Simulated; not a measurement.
These are results of DFT PBE, scalar-relativistic, plane waves, PAW, not measurements. All cells share a 420 eV cutoff and Γ-centred k meshes spaced at most about 0.3 Å⁻¹ (about 0.25 or finer for metals, 2π included). Spin is collinear in cells that carry moments; the others ran without spin or lost their moments.

Each guess is relaxed in cell and atoms at zero pressure, on a coarse mesh first where it starts far from rest and then on a converged one. The steps can't lower the symmetry of the start, but it can rise. Energies are static (0 K, no zero-point motion).

Two unrelaxed guesses for TiH3Br:

Guess 1. (collinear spin from parallel moments)

Space group Pm-3m (No. 221). a = 4.370 Å, b = 4.370 Å, c = 4.370 Å, α = 90.00°, β = 90.00°, γ = 90.00°
```json
{"atom": "Ti", "site": "1a", "symmetry": "m-3m", "x": "0.0000", "y": "0.0000", "z": "0.0000"}
{"atom": "H", "site": "3c", "symmetry": "4/mm.m", "x": "0.5000", "y": "0.5000", "z": "0.0000"}
{"atom": "Br", "site": "1b", "symmetry": "m-3m", "x": "0.5000", "y": "0.5000", "z": "0.5000"}
```

Guess 2. (collinear spin from parallel moments)

Space group P4mm (No. 99). a = 3.765 Å, b = 3.765 Å, c = 4.770 Å, α = 90.00°, β = 90.00°, γ = 90.00°
| atom | site | symmetry | x | y | z |
| --- | --- | --- | --- | --- | --- |
| Ti | 1b | 4mm | 0.5000 | 0.5000 | 0.6650 |
| H | 2c | 2mm. | 0.0000 | 0.5000 | 0.5000 |
| H | 1b | 4mm | 0.5000 | 0.5000 | 0.1076 |
| Br | 1a | 4mm | 0.0000 | 0.0000 | 0.0000 |

Problem. Where do they end, and which end is lower?

Solution. Guess 2 ends lower, by 1.49 eV/atom. Guess 1: Pm-3m at 16.7 Å³/atom → Pm-3m (antiperovskite type) at 11.7 Å³/atom; Guess 2: P4mm at 13.5 Å³/atom → P4mm at 12.8 Å³/atom. The shortest distance is 1.94 Å (H–Br) in the end of guess 1 and 1.67 Å (Ti–H) in the end of guess 2. End of guess 1. Conventional cell: a = 3.883 Å. Around Ti lie 12 H at 2.75 Å and 8 Br at 3.36 Å; H has 2 Br at 1.94 Å, 4 Ti at 2.75 Å and 8 H at 2.75 Å; around Br lie 6 H at 1.94 Å. End of guess 2. Conventional cell: a = 3.331 Å, c = 5.749 Å. Around Ti lie 1 H at 1.67 Å, 4 H at 1.92 Å and 4 Br at 2.69 Å; H on a site of symmetry 2mm is surrounded by 2 Ti at 1.92 Å, 4 H at 2.36 Å and 2 Br at 2.80 Å; around Br lie 4 H at 2.39 Å, 4 Ti at 2.69 Å and 4 H at 2.80 Å; 1 more site not described.

Ends held by symmetry can be saddle points. Weakly bound directions are ill-defined at this level, which has no dispersion term (P4mm), and this can change margins and order among such cells. With hydrogen, zero-point motion can shift such differences by 10 meV/atom or more. The magnetic state reached may not be the lowest. Some candidate types were left out of the draw beforehand, so a known form may be missing.
